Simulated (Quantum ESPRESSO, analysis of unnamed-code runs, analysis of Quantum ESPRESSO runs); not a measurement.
# Reproducing a measured charge-transition level: As-vacancy pair (E centre) in Si (Quantum ESPRESSO), part 2 of 4

Aim: the charge-transition level of the As-vacancy pair (E centre) in Si, to be set beside the measurement. Set-up: PBE, SSSP 1.3 efficiency PBE, 32-site cell, PBE lattice, k: the single point 1/4 1/4 1/4 then 2x2x2 shifted, dielectric constants 11.7 and 11.7 (handbook). The model is a cell of 32 host atoms with 1 site emptied and As put on another atom's site. The level is the Fermi energy at which two charge states have equal formation energy, after a correction for the images of the charge. Other potentials or another program check that the number doesn't hang on one set of files.

Quantum ESPRESSO 7.5; PBE, SSSP 1.3 efficiency PBE, 32-site cell, PBE lattice, k: the single point 1/4 1/4 1/4 then 2x2x2 shifted, dielectric constants 11.7 and 11.7 (handbook).

So far: Set-up; Relaxation, charge 0.

## (2) Relaxation, charge 0 (continued)

Level of this step: Quantum ESPRESSO plane-wave DFT, PBE, SSSP 1.3 efficiency PBE potentials; relaxation of all atoms of a defect supercell (Quantum ESPRESSO).

The steps of the relaxation:

```
step  energy less that of the first step (eV)
   0                                   0.0000
   1                                  -1.5554
   2                                  -2.3946
   3                                  -2.4720
   4                                  -2.5158
   5                                  -2.5502
   6                                  -2.5710
   7                                  -2.5895
   8                                  -2.6026
   9                                  -2.6096
  10                                  -2.6134
  11                                  -2.6164
  12                                  -2.6184
  13                                  -2.6194
  14                                  -2.6199
  15                                  -2.6204
  16                                  -2.6209
  17                                  -2.6212
```

The atoms that moved most (Å):

| atom | dx | dy | dz | length |
| --- | --- | --- | --- | --- |
| As22 | -0.146 | 0.015 | 0.120 | 0.189 |
| Si13 | 0.102 | -0.043 | -0.096 | 0.147 |
| Si9 | 0.115 | 0.083 | -0.014 | 0.142 |
| Si16 | 0.121 | 0.035 | -0.053 | 0.137 |
| Si31 | -0.064 | -0.009 | -0.120 | 0.136 |
| Si20 | 0.000 | 0.115 | 0.070 | 0.135 |
| Si3 | 0.123 | -0.007 | 0.037 | 0.129 |
| Si10 | 0.093 | -0.063 | -0.056 | 0.125 |

The relaxed structure:

```
CELL_PARAMETERS angstrom
-5.46975 5.46975 5.46975
5.46975 -5.46975 5.46975
5.46975 5.46975 -5.46975
ATOMIC_POSITIONS crystal
Si 0.00062 0.00063 0.50277
Si 0.99738 0.25261 0.25475
Si 0.00052 0.50045 0.00284
Si 0.00223 0.75054 0.75282
Si 0.25477 0.00775 0.25790
Si 0.25420 0.25535 0.00942
Si 0.24733 0.50000 0.74963
Si 0.24725 0.74730 0.50232
Si 0.50038 0.00051 0.00284
Si 0.50016 0.24969 0.75281
Si 0.49990 0.75014 0.25172
Si 0.74707 0.99480 0.74907
Si 0.74926 0.25108 0.50339
Si 0.74913 0.50104 0.25310
Si 0.74696 0.74700 0.99737
Si 0.00096 0.00251 0.25233
Si 0.00050 0.24998 0.00449
Si 0.99989 0.49982 0.75233
Si 0.99978 0.75001 0.50203
Si 0.25223 0.00331 0.00555
Si 0.25115 0.25222 0.75409
As 0.27159 0.49893 0.50118
Si 0.25120 0.75199 0.25461
Si 0.49849 0.99733 0.75159
Si 0.50633 0.25884 0.50952
Si 0.50613 0.50688 0.26068
Si 0.49822 0.74921 0.99954
Si 0.74986 0.00009 0.50156
Si 0.74812 0.25103 0.25331
Si 0.74999 0.49960 0.00253
Si 0.75146 0.74512 0.74751
```

The atoms nearest to the centre after the run:

```csv
atom,distance (Å)
As22,2.164
Si26,2.309
Si25,2.336
Si31,2.350
Si6,3.795
Si5,3.808
Si12,3.827
Si14,3.837
Si15,3.847
Si13,3.854
Si11,3.856
Si8,3.868
Si4,3.885
Si7,3.886
Si2,3.888
Si10,3.892
```

Read from the output:

- total moment: 1.0000 μB
- integral of the absolute spin density: 1.646 μB

From the first step to the last the energy fell by 2.621 eV, and the largest move was 0.19 Å (As22). Judged within 0.08 Å, the space group went from P1 to Cm.

## (3) Single point, charge 0

The relaxed structure is kept, and the final numbers are taken at the final level and k-points.

This step: Quantum ESPRESSO plane-wave DFT, PBE, SSSP 1.3 efficiency PBE potentials; single point of a defect supercell.

pw.in reads:

```
&CONTROL
  calculation = 'scf'
  prefix = 'pwscf'
  outdir = './tmp'
  pseudo_dir = './pseudo'
  tprnfor = .true.
  disk_io = 'low'
/
&SYSTEM
  ibrav = 0
  nat = 31
  ntyp = 2
  ecutwfc = 55
  ecutrho = 440
  nbnd = 67
  occupations = 'smearing'
  smearing = 'fd'
  degauss = 0.00073499
  nspin = 2
  starting_magnetization(1) = 0.125
  starting_magnetization(2) = 0.1
  tot_magnetization = 1
  nosym = .true.
/
&ELECTRONS
  conv_thr = 3d-08
  electron_maxstep = 100
  mixing_beta = 0.3
/
ATOMIC_SPECIES
Si    28.0850 Si.pbe-n-rrkjus_psl.1.0.0.UPF
As    74.9216 As.pbe-n-rrkjus_psl.0.2.UPF
CELL_PARAMETERS angstrom
  -5.4697546661    5.4697546661    5.4697546661
   5.4697546661   -5.4697546661    5.4697546661
   5.4697546661    5.4697546661   -5.4697546661
ATOMIC_POSITIONS crystal
Si     0.0006231042    0.0006320818    0.5027662393
Si    -0.0026165039    0.2526118486    0.2547467781
[... 2 atom lines left out ...]
Si     0.2547685201    0.0077480452    0.2579041043
Si     0.2542016941    0.2553531073    0.0094199955
[... 1 atom line left out ...]
Si     0.2472533834    0.7472960385    0.5023168474
[... 2 atom lines left out ...]
Si     0.4999030699    0.7501447171    0.2517183986
Si     0.7470723756   -0.0052040721    0.7490650848
Si     0.7492640160    0.2510824269    0.5033859631
Si     0.7491277883    0.5010383650    0.2530988640
Si     0.7469551900    0.7469974384   -0.0026339580
[... 6 atom lines left out ...]
As     0.2715884591    0.4989269459    0.5011819743
[... 2 atom lines left out ...]
Si     0.5063285329    0.2588377696    0.5095205037
Si     0.5061349437    0.5068768604    0.2606799267
[... 4 atom lines left out ...]
Si     0.7514625337    0.7451172998    0.7475115100
K_POINTS automatic
2 2 2 1 1 1
```

pp_potential.in reads:

```
&INPUTPP
  prefix = 'pwscf'
  outdir = './tmp'
  filplot = 'potential.dat'
  plot_num = 11
/
&PLOT
  nfile = 1
  filepp(1) = 'potential.dat'
  iflag = 3
  output_format = 6
  fileout = 'potential.cube'
/
```

The run is started by

```bash
$ OMP_NUM_THREADS=1 mpirun -n 4 pw.x -nk 2 -in pw.in > pw.out
$ OMP_NUM_THREADS=1 mpirun -n 4 pp.x -in pp_potential.in > pp_potential.out
```

What it wrote:

```text
[banner, memory and clock lines left out]
          URL

     bravais-lattice index     =            0
     lattice parameter (alat)  =      17.9031  a.u.
     unit-cell volume          =    4417.3329 (a.u.)^3
     number of atoms/cell      =           31
     number of atomic types    =            2
     number of electrons       =       125.00 (up:  63.00, down:  62.00)
     number of Kohn-Sham states=           67
     kinetic-energy cutoff     =      55.0000  Ry
     charge density cutoff     =     440.0000  Ry
     scf convergence threshold =      3.0E-08
     mixing beta               =       0.3000
     number of iterations used =            8  plain     mixing
     Exchange-correlation= PBE
                           (   1   4   3   4   0   0   0)

     celldm(1)=  17.903063  celldm(2)=   0.000000  celldm(3)=   0.000000
     celldm(4)=   0.000000  celldm(5)=   0.000000  celldm(6)=   0.000000

     crystal axes: (cart. coord. in units of alat)
               a(1) = (  -0.577350   0.577350   0.577350 )
               a(2) = (   0.577350  -0.577350   0.577350 )
               a(3) = (   0.577350   0.577350  -0.577350 )

     reciprocal axes: (cart. coord. in units 2 pi/alat)
               b(1) = ( -0.000000  0.866025  0.866025 )
               b(2) = (  0.866025 -0.000000  0.866025 )
               b(3) = (  0.866025  0.866025  0.000000 )

     PseudoPot. # 1 for Si read from file:
     Si.pbe-n-rrkjus_psl.1.0.0.UPF
     Pseudo is Ultrasoft + core correction, Zval =  4.0
     Generated using "atomic" code by A. Dal Corso  v.5.1
     Using radial grid of 1141 points,  6 beta functions with:
                l(1) =   0
                l(2) =   0
                l(3) =   1
                l(4) =   1
                l(5) =   2
                l(6) =   2
     Q(r) pseudized with 0 coefficients

     PseudoPot. # 2 for As read from file:
     As.pbe-n-rrkjus_psl.0.2.UPF
     Pseudo is Ultrasoft + core correction, Zval =  5.0
     Generated using "atomic" code by A. Dal Corso  v.5.0.99 svn rev. 10869
     Using radial grid of 1209 points,  4 beta functions with:
                l(1) =   0
                l(2) =   0
                l(3) =   1
                l(4) =   1
     Q(r) pseudized with 0 coefficients

     atomic species   valence    mass     pseudopotential
     Si                4.00    28.08500     Si( 1.00)
     As                5.00    74.92160     As( 1.00)

     Starting magnetic structure
     atomic species   magnetization
     Si              0.125
     As              0.100

     No symmetry found

   Cartesian axes

     site n.     atom                  positions (alat units)
         1        Si     tau(   1) = (   0.2902774   0.2902670  -0.2895475  )
         2        Si     tau(   2) = (   0.2944343  -0.0002780  -0.0027432  )
         3        Si     tau(   3) = (   0.2902784  -0.2869958   0.2875917  )
         4        Si     tau(   4) = (   0.8666765   0.0026020  -0.0000240  )
         5        Si     tau(   5) = (   0.0062837   0.2915183   0.0026630  )
         6        Si     tau(   6) = (   0.0061034   0.0047739   0.2887530  )
         7        Si     tau(   7) = (   0.5786794   0.2869189  -0.0013290  )
         8        Si     tau(   8) = (   0.5787125   0.0013130   0.2841906  )
         9        Si     tau(   9) = (  -0.2869591   0.2902333   0.2875510  )
        10        Si     tau(  10) = (   0.2900273   0.5792454  -0.0017143  )
[...]
22        As     tau(  22) = (   0.4206115   0.1581036   0.1554997  )
[...]
27        Si     tau(  27) = (   0.1446456  -0.1451716   0.7204683  )
        28        Si     tau(  28) = (  -0.1433080   0.7224544   0.1434065  )
        29        Si     tau(  29) = (  -0.1407429   0.4332392   0.4306107  )
        30        Si     tau(  30) = (  -0.1431034   0.1460230   0.7199957  )
        31        Si     tau(  31) = (   0.4279125   0.4352394   0.4324748  )

     number of k points=     4  Fermi-Dirac smearing, width (Ry)=  0.0007
                       cart. coord. in units 2pi/alat
        k(    1) = (   0.4330127   0.4330127   0.4330127), wk =   0.2500000
        k(    2) = (   0.0000000   0.0000000   0.4330127), wk =   0.2500000
        k(    3) = (   0.0000000   0.4330127   0.0000000), wk =   0.2500000
        k(    4) = (  -0.4330127   0.0000000   0.0000000), wk =   0.2500000

     Dense  grid:   688557 G-vectors     FFT dimensions: ( 120, 120, 120)

     Smooth grid:   243353 G-vectors     FFT dimensions: (  90,  90,  90)

     Generating pointlists ...
     new r_m :   0.1020 (alat units)  1.8259 (a.u.) for type    1
     new r_m :   0.1060 (alat units)  1.8979 (a.u.) for type    2

     Initial potential from superposition of free atoms

     starting charge     124.9830, renormalised to     125.0000
     Starting wfcs are  124 randomized atomic wfcs

     Self-consistent Calculation

     iteration #  1     ecut=    55.00 Ry     beta= 0.30
     Davidson diagonalization with overlap
     ethr =  1.00E-02,  avg # of iterations =  2.8

     Threshold (ethr) on eigenvalues was too large:
     Diagonalizing with lowered threshold

     Davidson diagonalization with overlap
     ethr =  5.92E-04,  avg # of iterations =  2.8

[...]
iteration # 13     ecut=    55.00 Ry     beta= 0.30
     Davidson diagonalization with overlap
     ethr =  4.53E-10,  avg # of iterations =  6.8

     total energy              =    -360.57919100 Ry
     estimated scf accuracy    <       0.00000039 Ry

     total magnetization       =     1.00 Bohr mag/cell
     absolute magnetization    =     1.07 Bohr mag/cell

     iteration # 14     ecut=    55.00 Ry     beta= 0.30
     Davidson diagonalization with overlap
     ethr =  3.13E-10,  avg # of iterations =  6.5

     total energy              =    -360.57919214 Ry
     estimated scf accuracy    <       0.00000008 Ry

     total magnetization       =     1.00 Bohr mag/cell
     absolute magnetization    =     1.07 Bohr mag/cell

     iteration # 15     ecut=    55.00 Ry     beta= 0.30
     Davidson diagonalization with overlap
     ethr =  6.34E-11,  avg # of iterations =  7.1

     total energy              =    -360.57919261 Ry
     estimated scf accuracy    <       0.00000004 Ry

     total magnetization       =     1.00 Bohr mag/cell
     absolute magnetization    =     1.07 Bohr mag/cell

     iteration # 16     ecut=    55.00 Ry     beta= 0.30
     Davidson diagonalization with overlap
     ethr =  3.16E-11,  avg # of iterations =  7.2

     Magnetic moment per site  (integrated on atomic sphere of radius R)
     atom   1 (R=0.102)  charge=  1.7811  magn=  0.0079
     atom   2 (R=0.102)  charge=  1.7652  magn=  0.0013
     atom   3 (R=0.102)  charge=  1.7812  magn=  0.0079
     atom   4 (R=0.102)  charge=  1.7869  magn=  0.0008
     atom   5 (R=0.102)  charge=  1.7693  magn=  0.0040
     atom   6 (R=0.102)  charge=  1.7693  magn=  0.0040
     atom   7 (R=0.102)  charge=  1.7657  magn=  0.0042
     atom   8 (R=0.102)  charge=  1.7652  magn=  0.0042
     atom   9 (R=0.102)  charge=  1.7907  magn=  0.0098
     atom  10 (R=0.102)  charge=  1.7821  magn=  0.0102
[...]
atom  27 (R=0.102)  charge=  1.7829  magn=  0.0124
     atom  28 (R=0.102)  charge=  1.7828  magn=  0.0086
     atom  29 (R=0.102)  charge=  1.7930  magn=  0.0012
     atom  30 (R=0.102)  charge=  1.7839  magn=  0.0086
     atom  31 (R=0.102)  charge=  1.7101  magn=  0.0336

     End of self-consistent calculation

 ------ SPIN UP ------------

          k = 0.4330 0.4330 0.4330 ( 30476 PWs)   bands (ev):

    -5.9901  -5.3134  -5.3116  -5.1821  -4.3981  -3.4928  -3.4918  -3.4683
    -3.4568  -3.4442  -3.4408  -3.4315  -3.4100  -3.3642  -3.3613  -2.4498
    -0.9957  -0.6743  -0.6706  -0.6481  -0.6454  -0.6300  -0.6262  -0.6031
    -0.5925  -0.3977  -0.3538   1.0272   1.8136   1.8367   1.8382   2.0641
     2.1255   2.1264   2.1797   2.2423   2.2444   2.2590   2.2615   2.2767
     2.5621   2.5975   2.6172   3.3952   3.3979   3.5297   3.5338   3.5405
     3.5524   3.5570   3.5631   3.5755   3.6104   4.1277   4.1399   4.1634
     4.9144   4.9161   4.9404   4.9607   4.9765   5.5374   6.0415   6.1692
     7.0727   7.2459   7.2516

          k = 0.0000 0.0000 0.4330 ( 30436 PWs)   bands (ev):

    -6.0890  -5.4212  -4.8146  -4.7689  -4.6699  -4.3308  -3.9801  -3.9613
    -3.8494  -3.6663  -3.2099  -3.0685  -3.0260  -2.7450  -2.1644  -1.9979
[...]
6.4891   7.3582   7.6945

          k = 0.0000 0.4330 0.0000 ( 30436 PWs)   bands (ev):

[...]
6.4889   7.3588   7.6936

          k =-0.4330 0.0000 0.0000 ( 30436 PWs)   bands (ev):

[...]
6.5144   7.3755   7.6917

 ------ SPIN DOWN ----------

          k = 0.4330 0.4330 0.4330 ( 30476 PWs)   bands (ev):

[...]
7.0914   7.2643   7.2667

          k = 0.0000 0.0000 0.4330 ( 30436 PWs)   bands (ev):

[...]
6.5207   7.3813   7.7182

          k = 0.0000 0.4330 0.0000 ( 30436 PWs)   bands (ev):

[...]
6.5205   7.3820   7.7170

          k =-0.4330 0.0000 0.0000 ( 30436 PWs)   bands (ev):

[...]
-0.4510  -0.0388   0.7597   1.4060   1.4127   1.4967   1.5966   1.6450
     1.7404   1.7686   2.3323   2.4086   2.4919   2.4971   2.7611   3.0161
     3.0243   3.1022   3.1339   3.1627   3.1868   3.2159   3.2548   3.2657
     3.2944   3.3955   3.6444   3.7049   4.1326   4.2865   4.3112   4.3741
     4.4407   4.5029   4.5384   4.7943   4.8044   5.4147   5.9666   6.2055
     6.5430   7.3957   7.7131

     the spin up/dw Fermi energies are     5.9407    5.8066 ev

!    total energy              =    -360.57919288 Ry
     estimated scf accuracy    <       0.00000003 Ry
     smearing contrib. (-TS)   =      -0.00000936 Ry
     internal energy E=F+TS    =    -360.57918352 Ry

     The total energy is F=E-TS. E is the sum of the following terms:
     one-electron contribution =      71.90087585 Ry
     hartree contribution      =      19.35985492 Ry
     xc contribution           =    -192.99252836 Ry
     ewald contribution        =    -258.84738593 Ry

     total magnetization       =     1.00 Bohr mag/cell
     absolute magnetization    =     1.07 Bohr mag/cell

     convergence has been achieved in  16 iterations

     Forces acting on atoms (cartesian axes, Ry/au):

     atom    1 type  1   force =    -0.00036307    0.00054211    0.00026110
     atom    2 type  1   force =     0.00069119    0.00152047    0.00110707
     atom    3 type  1   force =     0.00018333    0.00020143    0.00124476
     atom    4 type  1   force =     0.00223349    0.00077069    0.00063987
     atom    5 type  1   force =     0.00074585   -0.00046189    0.00000809
     atom    6 type  1   force =     0.00130142    0.00091787   -0.00042278
     atom    7 type  1   force =    -0.00107507   -0.00187757   -0.00026474
     atom    8 type  1   force =    -0.00077305   -0.00016536   -0.00129316
     atom    9 type  1   force =     0.00189572   -0.00003728    0.00029481
     atom   10 type  1   force =     0.00303203   -0.00073287    0.00110731
[...]
atom   27 type  1   force =    -0.00185014    0.00129318    0.00069312
     atom   28 type  1   force =     0.00131081   -0.00055661   -0.00017783
     atom   29 type  1   force =     0.00011451   -0.00028180   -0.00010029
     atom   30 type  1   force =     0.00102302   -0.00036410   -0.00053803
     atom   31 type  1   force =    -0.00419202   -0.00290772   -0.00326187

     Total force =     0.015259     Total SCF correction =     0.000208
```

This step gave:

| Quantity | Value |
| --- | --- |
| total moment | 1.000 μB |
| integral of the absolute spin density | 1.073 μB |

(Part 2 of 4 ends here.)

[Logs are printed without paths, hosts, clocks, repeated set-up lines and the standing remarks that a program may print on its own settings, such as how far it seeks lower states.]

[Hosts, paths, dates, database ids (printed as entryN), source tags and the programs' standing remarks are cut or masked in the printed files.]

[For some hosts the program warned that the k-mesh of the response run may be too coarse for force constants and the static dielectric constant; such warnings are not shown here.]
